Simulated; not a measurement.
Runs of the program on TePt. The structure is hexagonal, space group P-6m2 (No. 187). Conventional cell: a = 3.955 Å, b = 3.955 Å, c = 3.860 Å, α = 90.00°, β = 90.00°, γ = 120.00°. Around Pt (site symmetry -6m2) lie 6 Te at 2.99 Å. Te (site symmetry -6m2) has 6 Pt at 2.99 Å as nearest neighbours. Measurements of this composition are mostly on another form, of space group No. 166.

| level | U | hubbard projectors | double counting | gap on the mesh (eV) | pressure (GPa) | relaxed volume (Å³/atom) |
| --- | --- | --- | --- | --- | --- | --- |
| r2SCAN+U | Pt d U = 8 eV | ortho-atomic (the default) | fll (the default) | none | 0.0 | 22.92 |
| r2SCAN+U | Pt d U = 4 eV | ortho-atomic (the default) | fll (the default) | none | 0.0 | 22.65 |
| r2SCAN+U | Pt d U = 5 eV | ortho-atomic (the default) | fll (the default) | none | 0.0 | 22.71 |
| r2SCAN | - | - | - | none | 0.0 | (a) |
| r2SCAN+U | Pt d U = 1 eV | ortho-atomic (the default) | fll (the default) | none | 0.0 | (b) |

Alike in all rows: task relaxation of cell and atoms; potentials or basis built-in PAW; no spin polarisation; cell relaxed; k mesh 8 × 8 × 7; cutoff (eV) 500; smearing fermi-dirac 0.05 eV.

**Question.** Fill in the values left out.

**Answer.** (a) 22.20; (b) 22.49.

Caveats: the plane-wave basis is chosen anew once the cell has moved, so the energies of steps on either side of that aren't comparable; the PAW data sets come from PBE, with cores solved anew for the run's functional, which leaves a small shift of forces and pressure; the electronic state changed during the relaxation (some runs); U without spin polarisation on a metal has little footing (some runs); the U is typed as a test and isn't derived for this compound (some runs); the volume moved by over 15 % (some runs).

A k mesh can miss the band edges, and the runs leave out spin-orbit coupling on Pt, Te.

A gap of «none» marks a metal or a gap under the smearing width.

Wall-clock times with 2 atoms in the input: r2SCAN cell relaxation, 14 s; r2SCAN+U cell relaxation (4 runs), 19 to 26 s each. They ran on 2 threads of AMD EPYC 9R45 (Zen 5). Launch command: `dft run input.yaml --threads 2 --pin off --max-ram 5632MiB --backend cpu --events-out ev --progress --plain --runs-dir out`. This isn't a like-for-like benchmark. The hosts were shared, and the program was a development build.
